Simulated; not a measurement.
The elements of this relaxed trial crystal are hidden behind letters.

```
lattice vectors (Å)
   1.4091    0.8135    8.0209
  -1.4091    0.8135    8.0209
   0.0000   -1.6271    8.0209
fractional positions
X 0.3953 0.3953 0.3953
X 0.6047 0.6047 0.6047
Z 0.0000 0.0000 0.0000
Z 0.8802 0.8802 0.8802
Z 0.1198 0.1198 0.1198
```

Theory: DFT PBE, scalar-relativistic, plane waves, PAW. Plane waves to 420 eV, a 12×12×12 mesh through Γ for the 5-atom cell and 0.10 eV Gaussian smearing; no spin polarisation.

```
Space group                                 : R-3m (No. 166)
Conventional cell                           : a = 2.818 Å, c = 24.063 Å
Volume per atom                             : 11.03 Å³
Density                                     : 9.78 g/cm³
Energy over the elements                    : −0.12 eV/atom
Gap on the 12×12×12 mesh of the 5-atom cell : 0 eV (a metal)
```

Energies are uncorrected and count from the elements' standard states at the same level.

Task: X is a p-block element of period 2 and Z is a d-block element of period 5. Which elements are they?

Result: X = B, Z = Ru, so the formula is B2Ru3. Density times volume gives a mean mass of 9.78 × 11.03/1.6605 = 65.0 u per atom, and this set has 65.0 u. Among the elements that the hints allow, noble gases aside, only these give it. Around B lie 6 Ru at 2.14–2.21 Å; Ru on a site of symmetry -3m has 6 B at 2.21 Å; Ru on a site of symmetry 3m has 3 B at 2.14 Å.

A structure relaxed within its symmetry needn't be a true minimum. Another cell of the same search, in P6_3/mmc, lies 104 meV/atom lower, so this cell isn't the stable form at this level.

Wall-clock times, where recorded: PBE single point (5 atoms), 13 s; PBE cell relaxation (3 runs, 5 to 10 atoms), 16 to 84 s each. They ran on one thread of Intel Xeon Platinum 8259CL (Skylake/Cascade Lake). Launch command: `dft run input.yaml --threads 1 --pin off --max-ram 2560MiB --backend cpu --events-out ev --progress --plain --runs-dir out`. This isn't a like-for-like benchmark. The hosts were shared, so the times are rough. The program was a development build.
